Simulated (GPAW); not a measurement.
**CuO in GPAW: the effect of potentials**

CuO:

```
CELL_PARAMETERS angstrom
3.17550 0.00000 0.00000
0.00000 3.17550 0.00000
0.00000 0.00000 4.64953
ATOMIC_POSITIONS crystal
Cu 0.00000 0.00000 0.00000
Cu 0.50000 0.50000 0.00000
O 0.50000 0.00000 0.26700
O 0.00000 0.50000 0.73300
```

The cell was built by a generator and needn't be a form met in nature.

Alike in all runs:

| Item | Value |
| --- | --- |
| Program | GPAW 26.7.0 |
| Task | single point |
| Functional | PBE |
| Basis | pw |
| k mesh | 8 × 8 × 6 |
| Occupations | fermi-dirac, width 0.05 eV |
| Spin | no spin polarisation |

| potentials | cutoff | pressure (GPa) | largest force (eV/Å) |
| --- | --- | --- | --- |
| GPAW stock | 800 eV | 18.6 | 0.66 |
| PAW data sets made by gpaw-setup for the functional | 800 eV | 18.6 | 0.66 |
| JTH PAW 2.0 | 800 eV | 16.6 | 0.86 |
| SG15 ONCV 1.2 | 1100 eV | ? | ? |

Question: What does the run with potentials SG15 ONCV 1.2 give?

Answer: Pressure 16.8 GPa; largest force 0.90 eV/Å.

Caveats: the run has no spin polarisation; with this Cu data set, volumes or pressures lay over 1.5 % or 2 GPa off other programs in two to four cells of ten (some runs); the program truncates these outside data sets (some runs).

The runs don't all hold the same shells in valence.

Time and hardware: 4 timed runs behind this (PBE single point; inputs of 4 atoms) took 91 s to 2.5 min of wall time each, on one thread of Arm Neoverse V2. The hosts were shared with other jobs, which can slow a run.
